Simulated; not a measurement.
Here is an unrelaxed guess for Sc3GaN4.

```xyz
8
Lattice="3.4391 0.0000 0.0000 0.0000 3.4391 0.0000 0.0000 0.0000 9.7272" Properties=species:S:1:pos:R:3 pbc="T T T"
Sc    0.0000    0.0000    2.4318
Sc    0.0000    0.0000    7.2954
Sc    1.7196    1.7196    0.0000
Ga    1.7196    1.7196    4.8636
N     0.0000    0.0000    0.0000
N     1.7196    1.7196    2.4318
N     0.0000    0.0000    4.8636
N     1.7196    1.7196    7.2954
```

Theory: DFT PBE, scalar-relativistic, plane waves, PAW. Plane waves to 420 eV, a k mesh through Γ of 6×6×2 on the computed 8-atom cell and Gaussian smearing (0.10 eV); no spin polarisation.

Energies over the elements count from the elements' standard structures at the same level (N₂ as a molecule), with no fitted energy shifts.

Task: What does a single point on this coarse mesh give?

Result: The pressure is -28.7 GPa (the mean over three directions, positive in compression), the largest force is 0.48 eV/Å, and the energy is −1.00 eV/atom against the elements. The shortest distance is 2.43 Å.

Task: Is it a good guess?

Result: A rough one: relaxing gains about 0.37 eV/atom in 10 ionic steps and ends at −1.378 eV/atom on the finer mesh. The symmetry stays P4/mmm (No. 123). The volume per atom shrinks by 22.6 %, from 14.4 to 11.1 Å³. The shortest distance goes from 2.43 Å (Ga–N and Sc–N) to 2.17 Å (Sc–N). Conventional cell: a = 3.164 Å, c = 8.897 Å. Sc on a site of symmetry 4mm is surrounded by 6 N at 2.17–2.28 Å and 4 Ga at 3.11 Å; around Ga lie 6 N at 2.18–2.24 Å and 8 Sc at 3.11 Å; N on a site of symmetry 4/mmm has 6 Sc at 2.24–2.28 Å; 3 more sites not described.

The last run used a 12×12×4 mesh (in the run's order of axes) for its 8-atom cell and Gaussian smearing of 0.01 eV. The relaxation can't lower the symmetry of the start, and the grade says only how near the guess is to its own end. A structure relaxed within its symmetry needn't be a true minimum.

Wall-clock times with 8 atoms in the input, where recorded: PBE single point (2 runs), 4.3 to 19 s each; PBE cell relaxation (2 runs), 28 to 45 s each. They ran on one thread of Intel Xeon Platinum 8488C (Sapphire Rapids). Launch command: `dft run input.yaml --threads 1 --pin off --max-ram 2560MiB --backend cpu --events-out ev --progress --plain --runs-dir out`. Each time covers all that its run computed. The hosts were shared with other jobs. The program was a development build.
